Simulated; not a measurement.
A free-standing 1T monolayer of MgBr2 was relaxed with 5 functionals in a plane-wave code, cell and atoms free, the symmetry of the start kept (meshes: PBE 12×12×1, r2SCAN 12×12×1, PBEsol 12×12×1, LDA 12×12×1, HSE06 6×6×1). (Calculated; spin-unpolarised; the phase may be known or hypothetical.)

The PBE result:
```cif
data_structure
_symmetry_space_group_name_H-M 'P 1'
_symmetry_Int_Tables_number 1
_cell_length_a 3.8833
_cell_length_b 3.8833
_cell_length_c 29.8788
_cell_angle_alpha 90.000
_cell_angle_beta 90.000
_cell_angle_gamma 120.000
_cell_volume 390.20
loop_
_atom_site_label
_atom_site_type_symbol
_atom_site_fract_x
_atom_site_fract_y
_atom_site_fract_z
_atom_site_occupancy
Mg1 Mg 0.00000 0.00000 0.30122 1
Br1 Br 0.33333 0.66667 0.35163 1
Br2 Br 0.66667 0.33333 0.25080 1
```
The sheet repeats along a and b alone.

In-plane lattice: a = 3.883 Å, b = 3.883 Å, γ = 120.0°; thickness between the outer nuclei 3.01 Å. Around Mg lie 6 Br at 2.70 Å; around Br lie 3 Mg at 2.70 Å.

**Question.** What lattice does LDA give?

**Answer.** a = 3.757 Å; the area differs by -6.4 % from PBE's. Around Mg lie 6 Br at 2.63 Å; around Br lie 3 Mg at 2.63 Å.

**Question.** How does the cell change with PBEsol?

**Answer.** a = 3.816 Å; the area differs by -3.4 % from PBE's. Around Mg lie 6 Br at 2.67 Å; around Br lie 3 Mg at 2.67 Å.

**Question.** Held at the r2SCAN cell, what mean stress do LDA and PBE find, and does its sign point to their own minimum?

**Answer.** Yes. LDA -1.47 N/m, and its relaxed area is -4.8 % from r2SCAN's; PBE +0.57 N/m, and its relaxed area is +1.7 % from r2SCAN's. Compression counts positive, so a positive stress asks for a larger cell.

Run times: 7 timed runs behind this (inputs of 3 atoms) took 4 s to 2.4 min of wall time each (median 31 s), on 2 threads of AMD EPYC 7R13 (Zen 3), plus one NVIDIA H100 GPU for 5 of the runs. Among them: LDA single point, 4 s on 2 threads; LDA relaxation, 28 s on one NVIDIA H100 GPU, with 2 threads; PBE relaxation, 34 s on one NVIDIA H100 GPU, with 2 threads; HSE06 relaxation, 2.4 min on one NVIDIA H100 GPU, with 2 threads. Each time covers all that its run computed. The hosts were shared with other jobs. The program was a development build.
